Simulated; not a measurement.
Polymorphs of Sn3Se2

Method: DFT PBE, scalar-relativistic, plane waves, PAW. All cells share a 420 eV cutoff and Γ-centred k meshes spaced at most about 0.3 Å⁻¹ (about 0.25 or finer for metals, 2π included). No spin polarisation.

Energies over the elements count from the elements' standard structures at the same level, with no fitted energy shifts. The references include grey tin.

These are static total energies at zero pressure. Only the structures computed here compete, so a lower one can exist. For metals, differences of a few meV/atom aren't resolved. No dispersion correction is applied, so the spacing and binding between layers, chains or molecules are poorly described (P4/nmm at 28.5 Å³/atom, P4/nmm at 26.8 Å³/atom), and this can change margins and order among such cells. The reference form of Se is held partly by dispersion forces, which this level lacks.

Invented guesses were relaxed alike, and ends that match in structure were merged. ΔE counts from the first row. Coordination counts Se atoms around Sn (those within 1.25 times the shortest such distance or 1.15 times the sum of covalent radii, 1.27 where that leaves under three; a plus sign parts nearer from farther groups; the shortest distance is added where it exceeds 1.18 times the sum of covalent radii; a slash parts the counts of unlike sites). The ends were matched against large subsets of the Crystallography Open Database and the Materials Project, so a missing match doesn't prove that a structure is unreported.

| # | reached from | type and space group | atoms | Å³/atom | coordination | ΔE (meV/atom) | gap on mesh (eV) | in databases |
| --- | --- | --- | --- | --- | --- | --- | --- | --- |
| 1 | a relaxed cell, shaken at random and relaxed again | Cm (No. 8) | 10 | 28.5 | Sn 1/5/6/8 from 4.3 Å | 0 | 0.00 | no match |
| 2 | a cell proposed by chemical analogy | P4/nmm (No. 129) | 10 | 28.5 | Sn 4 from 4.0 Å/5/5+1 | 53 | 0.00 | no match |
| 3 | a cell proposed by chemical analogy | P-3m1 (No. 164) | 5 | 27.7 | Sn 3/6 | 97 | 0.00 | no match |
| 4 | a cell proposed by chemical analogy | anti-tetradymite, R-3m (No. 166) | 5 | 27.5 | Sn 3/6 | 101 | 0.00 | no match |
| 5 | a cell proposed by chemical analogy | P4/mbm (No. 127) | 10 | 27.8 | Sn 4 from 3.1 Å/2+4 | 160 | 0.00 | no match |
| 6 | Ti2Cu3 type (P4/nmm) | P4/nmm (No. 129) | 10 | 26.8 | Sn 4/5 from 3.3 Å | 168 | 0.00 | no match |
| 7 | anti-corundum type (R-3c) | R-3c (No. 167) | 10 | 28.6 | Sn 2+2 | 185 | 0.00 | no match |

The lowest: Space group Cm (No. 8), monoclinic, a = 31.514 Å, b = 4.262 Å, c = 4.273 Å, β = 96.8°. Around Sn on its first site lie 5 Se at 2.84–3.05 Å and 1 Se at 3.30 Å; around Sn on its second site lie 5 Se at 2.90–3.03 Å and 1 Sn at 3.34 Å; Sn on its third site is surrounded by 6 Se at 2.87–3.20 Å; around Sn on its fourth site lie 2 Se at 2.92 Å, 1 Sn at 3.06 Å and 3 Se at 3.14–3.23 Å; Se on its first site is surrounded by 5 Sn at 2.90–3.06 Å and 1 Sn at 3.30 Å; 5 more sites not described. Its energy over the elements is −0.30 eV/atom. Whether it is stable depends on the other phases of the system, which aren't compared here. An observed structure of this formula, if there is one, may be missing.

```
CELL_PARAMETERS angstrom
15.75712 -2.13111 0.00000
15.75712 2.13111 0.00000
-0.50279 0.00000 4.24292
ATOMIC_POSITIONS crystal
Sn 0.99862 0.99862 0.40621
Sn 0.19662 0.19662 0.59248
Sn 0.59595 0.59595 0.99567
Sn 0.40118 0.40118 0.78934
Sn 0.30330 0.30330 0.68471
Sn 0.78684 0.78684 0.16961
Se 0.10411 0.10411 0.51440
Se 0.90794 0.90794 0.33144
Se 0.50439 0.50439 0.91929
Se 0.69807 0.69807 0.09684
```

The second: Space group P4/nmm (No. 129), tetragonal, a = 4.282 Å, c = 15.564 Å. Sn on a site of symmetry 4mm is surrounded by 1 Se at 2.81 Å, 4 Se at 3.03 Å and 1 Se at 3.38 Å; Sn on a second site of symmetry 4mm is surrounded by 1 Se at 2.83 Å and 4 Se at 3.03 Å; Sn on a site of symmetry -4m2 is surrounded by 4 Sn at 3.03 Å; Se on its first site is surrounded by 1 Sn at 2.83 Å, 4 Sn at 3.03 Å and 1 Sn at 3.38 Å; 1 more site not described. Counting Se atoms around Sn, the first has Sn 1/5/6/8 from 4.3 Å and the second has Sn 4 from 4.0 Å/5/5+1. Cells relaxed within their symmetry can be saddle points. Some candidate types were left out of the draw beforehand, so a known form may be missing.
